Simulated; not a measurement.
The calculation used an electronic-structure code, DFT PBE, scalar-relativistic, plane waves, PAW. Settings: cutoff 420 eV, Γ-centred meshes spaced at most about 0.3 Å⁻¹, and about 0.25 Å⁻¹ or finer for metals (2π included), Gaussian smearing. No spin polarisation.

All energies are static (0 K, no zero-point motion).

Compare these two cells of LiP3, each relaxed at this level.

A.

```cif
data_structure
_symmetry_space_group_name_H-M 'P6_3/mmc'
_symmetry_Int_Tables_number 194
_cell_length_a 7.8947
_cell_length_b 7.8947
_cell_length_c 5.2256
_cell_angle_alpha 90.000
_cell_angle_beta 90.000
_cell_angle_gamma 120.000
_cell_volume 282.06
loop_
_atom_site_label
_atom_site_type_symbol
_atom_site_symmetry_multiplicity
_atom_site_Wyckoff_symbol
_atom_site_fract_x
_atom_site_fract_y
_atom_site_fract_z
_atom_site_occupancy
Li1 Li 2 b 0.00000 0.00000 0.25000 1
Li2 Li 2 c 0.33333 0.66667 0.25000 1
P1 P 12 k 0.17191 0.34382 0.96398 1
```

B.

```cif
data_structure
_symmetry_space_group_name_H-M 'I-42d'
_symmetry_Int_Tables_number 122
_cell_length_a 5.8792
_cell_length_b 5.8792
_cell_length_c 8.7825
_cell_angle_alpha 90.000
_cell_angle_beta 90.000
_cell_angle_gamma 90.000
_cell_volume 303.57
loop_
_atom_site_label
_atom_site_type_symbol
_atom_site_symmetry_multiplicity
_atom_site_Wyckoff_symbol
_atom_site_fract_x
_atom_site_fract_y
_atom_site_fract_z
_atom_site_occupancy
Li1 Li 4 a 0.00000 0.00000 0.00000 1
P1 P 8 d 0.25000 0.79586 0.37500 1
P2 P 4 b 0.50000 0.50000 0.00000 1
```

Task: Which is lower in energy, and by how much?

Result: B is lower, by 92 meV/atom. A has space group P6_3/mmc (No. 194), 17.6 Å³/atom and no gap on its mesh; B has space group I-42d (No. 122), 19.0 Å³/atom and a gap of 0.77 eV. Counting P atoms around Li (those within 1.25 times the shortest such distance or 1.15 times the sum of covalent radii, 1.27 where that leaves under three; a slash parts the counts of unlike sites), A has Li 6/12 and B has Li 4. A holds P–P chains (shortest 2.24 Å); B holds P–P bonds in all directions (shortest 2.19 Å). The lower one is the more open, so pressure narrows the difference. In A, Li on its first site is surrounded by 6 P at 2.60 Å, 2 Li at 2.61 Å and 6 P at 2.79 Å; Li on its second site is surrounded by 6 P at 2.67 Å; P is surrounded by 1 P at 2.24 Å, 2 P at 2.38 Å and 3 Li at 2.60–2.79 Å. In B, around Li lie 4 P at 2.53 Å; around P on a site of symmetry 2 lie 2 P at 2.19 Å and 2 Li at 2.53 Å; P on a site of symmetry -4 has 4 P at 2.19 Å. Both come from invented guesses.

Kohn–Sham gaps at this level usually fall short of measured ones. Cells relaxed within their symmetry can be saddle points.
